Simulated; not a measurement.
## Structure search: one GaO3 candidate

Method: DFT PBE, scalar-relativistic, plane waves, PAW. Cutoff 420 eV, Gaussian smearing, Γ-centred meshes. Cell and atoms relax first on a coarse mesh, the cell is then made exact in the group found at 0.06 to 0.08 Å, and last on a converged mesh; the steps can't lower the symmetry of their start. A test start found moments, so the last steps have collinear spin.

This trial cell of GaO3 was written down by chemical analogy (Pmmn, No. 59). Its size is a guess.

```
CELL_PARAMETERS angstrom
3.05000 0.00000 0.00000
0.00000 3.65000 0.00000
0.00000 0.00000 9.00000
ATOMIC_POSITIONS crystal
Ga 0.50000 0.00000 0.88500
Ga 0.00000 0.50000 0.11500
O 0.00000 0.00000 0.73200
O 0.00000 0.00000 0.58800
O 0.50000 0.50000 0.95500
O 0.50000 0.50000 0.26800
O 0.50000 0.50000 0.41200
O 0.00000 0.00000 0.04500
```

The zero of energy is the elements' standard structures at the same level (O₂ as a molecule); no fitted shifts are applied.

Task: Describe the relaxed structure.

Result: The symmetry stays Pmmn (No. 59). The volume per atom shrinks by 3.2 %, from 12.5 to 12.1 Å³. The shortest distance goes from 1.30 Å (O–O) to 1.33 Å (O–O). Conventional cell: a = 3.150 Å, b = 3.918 Å, c = 7.860 Å. Around Ga lie 6 O at 2.01–2.04 Å; O on its first site has 1 O at 1.33 Å and 2 Ga at 2.02 Å; O on its second site has 1 O at 1.33 Å; O on its third site is surrounded by 4 Ga at 2.01–2.04 Å.

```xyz
8
Lattice="3.1504 0.0000 0.0000 0.0000 3.9185 0.0000 0.0000 0.0000 7.8601" Properties=species:S:1:pos:R:3 pbc="T T T"
Ga    1.5752    0.0000    6.9874
Ga    0.0000    1.9592    0.8727
O     0.0000    0.0000    5.7166
O     0.0000    0.0000    4.3835
O     1.5752    1.9592    7.4389
O     1.5752    1.9592    2.1435
O     1.5752    1.9592    3.4766
O     0.0000    0.0000    0.4212
```

Task: How does it come out in energy, and is it a metal?

Result: The energy over the elements is −0.78 eV/atom. The gap on the 10×8×4 mesh of the 8-atom cell is 0 eV (a metal). The net moment per atom is 0.25 μB and the moment by site is O 0.1 (×2), 0.5 (×2) μB.

Whether it is stable depends on the other phases of the system, which aren't compared here.

The last run used collinear spin and Gaussian smearing of 0.10 eV. Weakly bound directions are ill-defined at this level, which has no dispersion term. Another magnetic order may lie lower. Symmetry constrained the relaxation, so the result can be a saddle point. Site moments count only spheres around the atoms; the net moment includes the space between them.

Wall time of the runs with 8 atoms in the input, where recorded: PBE single point, 20 s; PBE cell relaxation (2 runs), 70 s to 13 min each. They ran on one thread of Intel Xeon at 2.7 GHz. Launch command: `dft run input.yaml --threads 1 --pin off --max-ram 2560MiB --backend cpu --events-out ev --progress --plain --runs-dir out`. The times give a sense of scale, and aren't a controlled comparison. The hosts were shared, and the program was a development build.
